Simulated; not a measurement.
# Guessed and relaxed cells of Lu2Se3

Recipe of this trial structure of Lu2Se3: random cell by space group and Wyckoff sites (P-6m2, No. 187). The dimensions are guesses.

start:

Space group P-6m2 (No. 187). a = 4.322 Å, b = 4.322 Å, c = 9.734 Å, α = 90.00°, β = 90.00°, γ = 120.00°
```json
{"atom": "Lu", "site": "2g", "symmetry": "3m.", "x": "0.0000", "y": "0.0000", "z": "0.2947"}
{"atom": "Se", "site": "2i", "symmetry": "3m.", "x": "0.6667", "y": "0.3333", "z": "0.8524"}
{"atom": "Se", "site": "1a", "symmetry": "-6m2", "x": "0.0000", "y": "0.0000", "z": "0.0000"}
```

Level of theory: DFT PBE, scalar-relativistic, plane waves, PAW. Cutoff 420 eV, Gaussian smearing, Γ-centred meshes. Cell and atoms relax first on a coarse mesh and then on a converged one. In between, the cell is made exact in the group found at 0.06 Å. The steps can't lower the symmetry of their start. No spin polarisation.

end:

Space group P-6m2 (No. 187). a = 4.369 Å, b = 4.369 Å, c = 12.055 Å, α = 90.00°, β = 90.00°, γ = 120.00°
| atom | site | symmetry | x | y | z |
| --- | --- | --- | --- | --- | --- |
| Lu | 2g | 3m. | 0.0000 | 0.0000 | 0.2112 |
| Se | 2i | 3m. | 0.6667 | 0.3333 | 0.7024 |
| Se | 1a | -6m2 | 0.0000 | 0.0000 | 0.0000 |

The symmetry stays P-6m2 (No. 187). The volume per atom grows by 26.5 %, from 31.5 to 39.9 Å³. The shortest distance goes from 2.87 Å (Lu–Se) to 2.55 Å (Lu–Se). The ratio c/a of the conventional cell changes by a factor of 1.23. The energy falls by about 1.2 eV/atom (the start's value is from the coarse mesh). The end is written in a standard setting, so origin, axes and order of atoms can differ from the start's.

| Quantity | Value |
| --- | --- |
| Volume per atom | 39.9 Å³ |
| Density | 4.9 g/cm³ |
| Energy over the elements | −1.415 eV/atom |
| Gap on the 6×6×4 mesh of the 5-atom cell | 1.73 eV |

Energies over the elements count from the elements' standard structures at the same level, with no fitted energy shifts.

The last run used Gaussian smearing of 0.02 eV. No dispersion correction is applied, so the spacing and binding between layers, chains or molecules are poorly described. Kohn–Sham gaps at this level usually fall short of measured ones. The reference form of Se is held partly by dispersion forces, which this level lacks. A structure relaxed within its symmetry needn't be a true minimum. In all, the 3 runs took 6 min on 1 thread of Intel(R) Xeon(R) Platinum 8375C CPU @ 2.90GHz (Ice Lake), with other jobs on the host. Another cell of Lu2Se3 relaxed alike, in R-3m, lies 0.33 eV/atom lower, so this cell isn't the stable form at this level.
